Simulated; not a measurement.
Phonon spectrum of ScAl3

Method: DFT PBE, scalar-relativistic, plane waves, PAW. Cutoff 420 eV, 12×12×12 k-points (Γ-centred), Fermi-Dirac smearing of 0.15 eV. No spin polarisation. Phonons by linear response, acoustic sum rule imposed.

Relaxed structure:
```xyz
4
Lattice="4.1081 0.0000 0.0000 0.0000 4.1081 0.0000 0.0000 0.0000 4.1081" Properties=species:S:1:pos:R:3 pbc="T T T"
Sc    0.0000    0.0000    0.0000
Al    0.0000    2.0540    2.0540
Al    2.0540    0.0000    2.0540
Al    2.0540    2.0540    0.0000
```

The structure comes from a generated guess, relaxed at this level; another structure or a mixture of phases may lie lower. In a metal, frequencies and elastic constants depend on the k mesh and the smearing, soft modes and shear constants most. The q mesh is coarse, so values between its points are rough.

Force constants from linear response on a 2×2×2 q mesh.

Path: Γ–X–M–Γ–R–X | R–M. Only the points of the 2×2×2 mesh were computed; the rest is interpolation, which is rough on so few points. On the mesh no mode is imaginary. Distance along the path (Å⁻¹), then the branches (cm⁻¹, negative for imaginary):
```
0.000  0 0 0 230 230 230 251 251 251 328 328 328
0.191  50 50 72 230 230 230 252 252 254 323 325 325
0.382  97 97 139 223 223 229 258 258 262 309 319 319
0.574  140 140 196 204 204 228 269 270 270 286 310 310
0.765  171 171 181 181 228 230 264 272 276 276 305 305
0.956  171 176 177 185 220 234 264 268 274 282 300 307
1.147  169 173 193 195 203 242 247 265 278 287 292 310
1.338  163 177 187 209 216 230 248 253 266 290 302 309
1.530  162 181 181 218 221 238 245 245 249 298 305 305
1.800  153 184 188 196 228 234 242 246 279 285 305 307
2.070  115 133 189 208 226 231 247 249 275 304 307 315
2.341  63 70 104 225 231 233 251 251 258 319 323 324
2.611  0 0 0 230 230 230 251 251 251 328 328 328
2.942  78 78 128 224 224 240 248 256 256 313 322 322
3.273  136 136 201 201 228 241 241 253 253 289 319 319
3.604  157 157 175 175 199 234 236 236 268 315 329 329
3.936  142 142 174 174 174 231 231 231 273 336 336 336
4.206  151 157 174 176 189 233 233 235 270 324 328 333
4.476  167 172 177 189 198 241 250 254 258 296 309 325
4.747  171 177 182 182 214 240 259 268 272 288 290 314
5.017  171 171 181 181 228 230 264 272 276 276 305 305
5.113  143 145 175 175 177 231 232 232 272 334 334 335
5.304  148 163 176 176 192 228 235 235 269 327 327 327
5.495  156 178 178 190 214 225 240 240 262 314 316 316
5.686  161 180 180 214 222 235 244 244 252 301 306 306
```

Time and hardware: a run of the PBE phonon calculation behind this needed 11 min on one thread of Intel Xeon Platinum 8259CL (Skylake/Cascade Lake), with a peak memory of 1.2 GiB. Launch command: `dft run input.yaml --threads 1 --pin off --max-ram 2560MiB --backend cpu --events-out ev --progress --plain --runs-dir out`. The host was shared, so the time is rough. The program was a development build.
